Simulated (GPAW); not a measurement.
# CuO in GPAW: convergence with basis set

Input of the first run (basis set lcao:sz(dzp)); the others differ in this setting and in those tied to it:

File run.py:

```python
from ase.dft.bandgap import bandgap
from ase.io import read, write
from gpaw import GPAW

atoms = read('POSCAR')

calc = GPAW(mode='lcao',
            h=0.16,
            basis='sz(dzp)',
            xc='PBE',
            kpts={'size': (6, 6, 3), 'gamma': True},
            occupations={'name': 'fermi-dirac', 'width': 0.05},
            convergence={'density': 1e-05, 'energy': 1e-05},
            maxiter=100,
            txt='gpaw.txt')
atoms.calc = calc
energy = atoms.get_potential_energy()
forces = atoms.get_forces()
calc.write('gs.gpw')
write('result.traj', atoms)
print(f'Energy: {energy:.6f} eV')
print('Forces (eV/A):')
print(forces.round(4))
print('Fermi level:', round(calc.get_fermi_level(), 4), 'eV')
print(f'Gap: {bandgap(calc)[0]:.4f} eV, direct: {bandgap(calc, direct=True)[0]:.4f} eV')
```

POSCAR

```
CuO
1.0
    3.2880244267      0.0000000000      0.0000000000
   -1.6440122134      2.8475126818      0.0000000000
    0.0000000000      0.0000000000      5.3850248600
Cu O
2 2
Direct
    0.6666666667      0.3333333333      0.0000000000
    0.3333333333      0.6666666667      0.5000000000
    0.6666666667      0.3333333333      0.6252000000
    0.3333333333      0.6666666667      0.1252000000
```

Potentials or basis: GPAW PAW data sets (gpaw-data 1.2.1), lcao:sz(dzp).

Command:

```sh
$ OMP_NUM_THREADS=1 python run.py
```

Measurements of this composition are mostly on another form, of space group No. 15.

Hardware: 1 thread of Intel(R) Xeon(R) 6975P-C (Granite Rapids) (shared host).

```
    basis set  energy less the tightest run, at zero smearing (meV/atom)  largest force (eV/Å)  SCF cycles  CPU time (s)  peak memory (GiB)
 lcao:sz(dzp)                                                    1795.94                 0.074          12           9.7               0.17
lcao:szp(dzp)                                                     903.36                 0.030          12            33               0.18
 lcao:dz(dzp)                                                     611.39                 0.022          13            14               0.18
     lcao:dzp                                                     445.67                 0.038          13            42                0.2
           fd                                                    -114.45                 0.058          14            42               0.28
           pw                                                       0.00                 0.042          13            20                0.2
```

Not settled before the last step: the energy (to 1 meV/atom), the largest force (to 0.005 eV/Å). The tightest run that finished is the yardstick and may itself not be fully converged.

Caveat, for the tightest run too: the k mesh is coarse (spacing up to 0.39 Å⁻¹), so the values aren't converged; the run has no spin polarisation; semilocal functionals often make such compounds metallic where correlation or magnetic order opens a gap, which also shifts bond lengths.
